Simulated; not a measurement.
Theory: DFT PBE, scalar-relativistic, plane waves, PAW. All cells share a 420 eV cutoff and Γ-centred k meshes spaced about 0.3 Å⁻¹ or finer (0.25 for metals, 2π included). No spin polarisation.

Relaxed structures of Si4Mo3, with energies over the first row. Coordination counts Si atoms around Mo (those within 1.25 times the shortest such distance or 1.15 times the sum of covalent radii; a plus sign parts nearer from farther groups; a slash parts the counts of unlike sites).

```csv
#,form,sites,V (Å³/atom),coordination,ΔE (meV/atom)
1,I4/mmm,"Si 4e, 4e; Mo 2a, 4e",13.9,Mo 5+1/10,0
2,I-43d,Si 16c; Mo 12a,14.7,Mo 8,466
```

A further structure, relaxed alike:

```
CELL_PARAMETERS angstrom
5.25957 0.00000 0.00000
-2.62978 4.55492 0.00000
0.00000 0.00000 4.44867
ATOMIC_POSITIONS crystal
Si 0.00000 0.00000 0.74902
Si 0.00000 0.00000 0.25098
Si 0.33333 0.66667 0.00000
Si 0.66667 0.33333 0.00000
Mo 0.50000 0.00000 0.50000
Mo 0.00000 0.50000 0.50000
Mo 0.50000 0.50000 0.50000
```

Q: Where does it fall in the ranking, and at what energy?

A: It is the highest, 527 meV/atom above row 1, with space group P6/mmm (No. 191) and 15.2 Å³/atom. Counting Si atoms around Mo, this cell has Mo 8 and row 1 has Mo 5+1/10. This cell holds Si–Si chains (shortest 2.22 Å); in row 1 the shortest Si–Si distance is 2.62 Å, near bonding range too. Around Si on a site of symmetry 6mm lie 2 Si at 2.22–2.23 Å, 6 Mo at 2.85 Å and 6 Si at 3.24 Å; Si on a site of symmetry -6m2 has 6 Mo at 2.69 Å, 3 Si at 3.04 Å and 6 Si at 3.24 Å; Mo has 4 Mo at 2.63 Å and 8 Si at 2.69–2.85 Å.

Trial moments fell under 0.15 μB along the way in I4/mmm, I-43d and P6/mmm; another start might hold them. With atoms moved at random, row 1 came back. Row 2 and the further cell had no clear such test and can be saddle points.

Wall-clock times, where recorded: PBE single point (3 runs, 7 to 14 atoms), 12 to 34 s each on one thread; PBE cell relaxation (3 runs, 7 to 14 atoms), 32 s to 3 min each on one thread; PBE phonon run, 15 min on 3 threads. They ran on Intel Xeon 6975P-C (Granite Rapids). Launch command of the longest: `dft run input.yaml --threads 3 --pin off --max-ram 7680MiB --backend cpu --events-out ev --progress --plain --runs-dir out`. This isn't a like-for-like benchmark. The hosts were shared, so the times are rough. The program was a development build.
